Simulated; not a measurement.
Space group Cm (No. 8). a = 4.933 Å, b = 2.847 Å, c = 13.481 Å, α = 90.00°, β = 97.27°, γ = 90.00°
```
atom  site  symmetry       x       y       z
  Al    2a         m  0.6981  0.0000  0.3497
  Al    2a         m  0.0852  0.5000  0.9986
  Al    2a         m  0.3001  0.5000  0.6513
  Al    2a         m  0.8095  0.5000  0.1762
  Al    2a         m  0.1925  0.0000  0.8236
  Cu    2a         m  0.9151  0.5000  0.5006
```

Equation of state of this Al5Cu structure (not necessarily the ground state), with shape and atoms relaxed at each volume where symmetry leaves them free. It has no gap at any of these volumes. All numbers below come from DFT PBE, scalar-relativistic, plane waves, PAW.

Cutoff 420 eV; k points 16×16×4 on the computed 6-atom cell (Γ-centred); Gaussian smearing, width 0.10 eV; no spin polarisation.

```tsv
V (Å³/atom)	E − E(largest V) (meV/atom)	P (GPa)
13.771	40.32	14.32
14.241	5.19	9.79
14.710	-17.70	5.96
15.180	-30.24	2.72
15.649	-34.05	-0.01
16.119	-30.52	-2.31
16.588	-20.82	-4.24
17.214	0.00	-6.32
```

Q: Fit a third-order Birch–Murnaghan equation, E = E0 + (9V0B0/16)·[(x − 1)³B0' + (x − 1)²(6 − 4x)] with x = (V0/V)^(2/3), to E(V).

A: V0 = 15.65 Å³/atom, B0 = 83 GPa, B0' = 4.7.

The cell was found from a structure generator's guess, not taken from experiment.

Timing: one of the runs behind this, the PBE cell relaxation (6 atoms in its input), took 1.9 min of wall time on 4 threads of Arm Neoverse V2, with a peak memory of 0.8 GiB. Launch command: `dft run input.yaml --threads 4 --pin off --max-ram 8192MiB --backend cpu --events-out ev --progress --plain --runs-dir out`. The host was shared, so the time is rough. The program was a development build.
